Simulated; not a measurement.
**Pressure against volume in NaSr2**

The structure comes from a generated guess, relaxed at this level; another structure or a mixture of phases may lie lower.

Method: DFT PBE, scalar-relativistic, plane waves, PAW. Cutoff 420 eV, Γ-centred 12×12×12 mesh (3-atom cell), Gaussian smearing of 0.10 eV, no spin polarisation.

```cif
data_structure
_symmetry_space_group_name_H-M 'I4/mmm'
_symmetry_Int_Tables_number 139
_cell_length_a 4.4062
_cell_length_b 4.4062
_cell_length_c 15.1478
_cell_angle_alpha 90.000
_cell_angle_beta 90.000
_cell_angle_gamma 90.000
_cell_volume 294.08
loop_
_atom_site_label
_atom_site_type_symbol
_atom_site_symmetry_multiplicity
_atom_site_Wyckoff_symbol
_atom_site_fract_x
_atom_site_fract_y
_atom_site_fract_z
_atom_site_occupancy
Na1 Na 2 a 0.00000 0.00000 0.00000 1
Sr1 Sr 4 e 0.00000 0.00000 0.34559 1
```

The cell was set to several volumes, with shape and atoms relaxed at each where symmetry leaves them free. Pressure is positive in compression, and energies count from the lowest row. No row has a gap on its mesh.

```
row  V (Å³/atom)  P (GPa)  ΔE (meV/atom)
  1       43.132     1.81           30.2
  2       44.603     1.26           16.2
  3       46.073        ?              ?
  4       47.544     0.37            1.7
  5       49.014     0.00            0.0
  6       50.484    -0.32            1.5
  7       51.955    -0.59            5.6
  8       53.915    -0.90           14.7
```

Problem. Find B = −V·ΔP/ΔV from rows 4 and 6 and from rows 1 and 2, and from the two its slope B′ and its value B0 at zero pressure.

Solution. Rows 4 and 6 give −(47.544 + 50.484)/2 × (-0.32 − (0.37))/(50.484 − 47.544) = 11.5 GPa at a mean pressure of 0.02 GPa. Rows 1 and 2 give −(43.132 + 44.603)/2 × (1.26 − (1.81))/(44.603 − 43.132) = 16.4 GPa at a mean pressure of 1.54 GPa. So B′ = (16.4 − 11.5)/(1.54 − (0.02)) = 3.22 and B0 = 11.5 − 3.22 × (0.02) = 11.4 GPa. A third-order Birch–Murnaghan fit to all the energies gives B0 = 11.2 GPa and B′ = 3.6.

Problem. Estimate the pressure and energy of row 3.

Solution. From row 5, V0 = 49.014 × (1 + (0.00)/11.4) = 49.014 Å³/atom. Murnaghan's form P = (B0/B′)·[(V0/V)^B′ − 1] gives (11.4/3.22) × [(49.014/46.073)^3.22 − 1] = 0.78 GPa; the computed pressure is 0.78 GPa, so the estimate is off by 0.00 GPa. The work of compression from row 4, with the mean of the two pressures, gives ΔE = 1.7 + (0.78 + 0.37)/2 × (47.544 − 46.073)/160.2 × 1000 = 7.0 meV/atom (1 eV/Å³ = 160.2 GPa); the computed value is 6.9 meV/atom.

All volumes keep the k mesh of the relaxed cell. A later test with randomly moved atoms came back to the same energy, though modes that don't fit the test's cell weren't probed.

Wall time of the runs with 3 atoms in the input, where recorded: PBE fixed-volume relaxation (7 runs), 22 to 35 s each; PBE cell relaxation (2 runs), 10 to 59 s each. They ran on one thread of AMD EPYC 9R45 (Zen 5). Launch command: `dft run input.yaml --threads 1 --pin off --max-ram 2560MiB --backend cpu --events-out ev --progress --plain --runs-dir out`. The times give a sense of scale, and aren't a controlled comparison. The hosts were shared with other jobs. The program was a development build.
